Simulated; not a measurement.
GaB3: competing structures

Level of theory: DFT PBE, scalar-relativistic, plane waves, PAW. All cells share a 420 eV cutoff and Γ-centred k meshes spaced at most about 0.3 Å⁻¹ (about 0.25 or finer for metals, 2π included). No spin polarisation.

Energies over the elements count from the elements' standard structures at the same level, with no fitted energy shifts.

These are static total energies at zero pressure. Larger cells and other orderings weren't all tried, so the list isn't exhaustive.

Invented guesses were relaxed alike, and ends that match in structure were merged. ΔE counts from the first row. Coordination counts B atoms around Ga (those within 1.25 times the shortest such distance or 1.15 times the sum of covalent radii; a plus sign parts nearer from farther groups). The ends were matched against large subsets of the Crystallography Open Database and the Materials Project, so a missing match doesn't prove that a structure is unreported.

```
#                                        reached from           type and space group  atoms  Å³/atom  coordination  ΔE (meV/atom)  gap on mesh (eV)  in databases
1  a relaxed cell, shaken at random and relaxed again                     Cm (No. 8)      8     11.4          Ga 6              0              0.00      no match
2            Cu3Pd type (P4/mmm), changed on relaxing  Cu3Au (L1_2), Pm-3m (No. 221)      4      8.8         Ga 12           1116              0.00      no match
3                                  ScCu3 type (Fm-3m)   BiF3 (D0_3), Fm-3m (No. 225)      4      9.4        Ga 8+6           1275              0.00      no match
4                                  Li3N type (P6/mmm)    anti-Li3N, P6/mmm (No. 191)      4     12.9          Ga 8           1546              0.00      no match
```

The lowest: Space group Cm (No. 8), monoclinic, a = 8.717 Å, b = 3.004 Å, c = 7.671 Å, β = 114.3°. Ga on its first site is surrounded by 1 B at 2.07 Å and 5 B at 2.21–2.24 Å; Ga on its second site has 6 B at 2.13–2.43 Å; B on its first site has 3 B at 1.64–1.73 Å, 1 Ga at 2.07 Å and 1 Ga at 2.27 Å; B on its second site is surrounded by 1 B at 1.67 Å, 1 B at 1.78 Å and 3 Ga at 2.13–2.21 Å; B on its third site has 3 B at 1.64–1.69 Å and 2 Ga at 2.16 Å; 3 more sites not described. Its energy over the elements is +0.52 eV/atom. It can't be a ground state, since the elements alone are lower. An observed structure of this formula, if there is one, may be missing.

```yaml
crystal:
  lattice:
    - [4.35869, -1.50178, 0.00000]
    - [4.35869, 1.50178, 0.00000]
    - [-3.15557, 0.00000, 6.99242]
  atoms:
    - { symbol: Ga, position: [0.08422, 0.08422, 0.43068] }
    - { symbol: Ga, position: [0.79565, 0.79565, 0.92072] }
    - { symbol: B, position: [0.06284, 0.06284, 0.15158] }
    - { symbol: B, position: [0.75363, 0.75363, 0.62739] }
    - { symbol: B, position: [0.18492, 0.18492, 0.03661] }
    - { symbol: B, position: [0.54692, 0.54692, 0.62017] }
    - { symbol: B, position: [0.94119, 0.94119, 0.61575] }
    - { symbol: B, position: [0.63088, 0.63088, 0.09709] }
```

The second: Space group Pm-3m (No. 221), cubic, a = 3.280 Å. Ga has 12 B at 2.32 Å; B is surrounded by 4 Ga at 2.32 Å and 8 B at 2.32 Å. Counting B atoms around Ga, the first has Ga 6 and the second has Ga 12. The first holds B–B nets (shortest 1.64 Å); in the second the shortest B–B distance is 2.32 Å. Cells relaxed within their symmetry can be saddle points.

```yaml
crystal:
  lattice:
    - [3.28047, 0.00000, 0.00000]
    - [0.00000, 3.28047, 0.00000]
    - [0.00000, 0.00000, 3.28047]
  atoms:
    - { symbol: Ga, position: [0.00000, 0.00000, 0.00000] }
    - { symbol: B, position: [0.00000, 0.50000, 0.50000] }
    - { symbol: B, position: [0.50000, 0.00000, 0.50000] }
    - { symbol: B, position: [0.50000, 0.50000, 0.00000] }
```

Some structure types and database cells were kept out of the candidates from the start, so a known form may be missing.
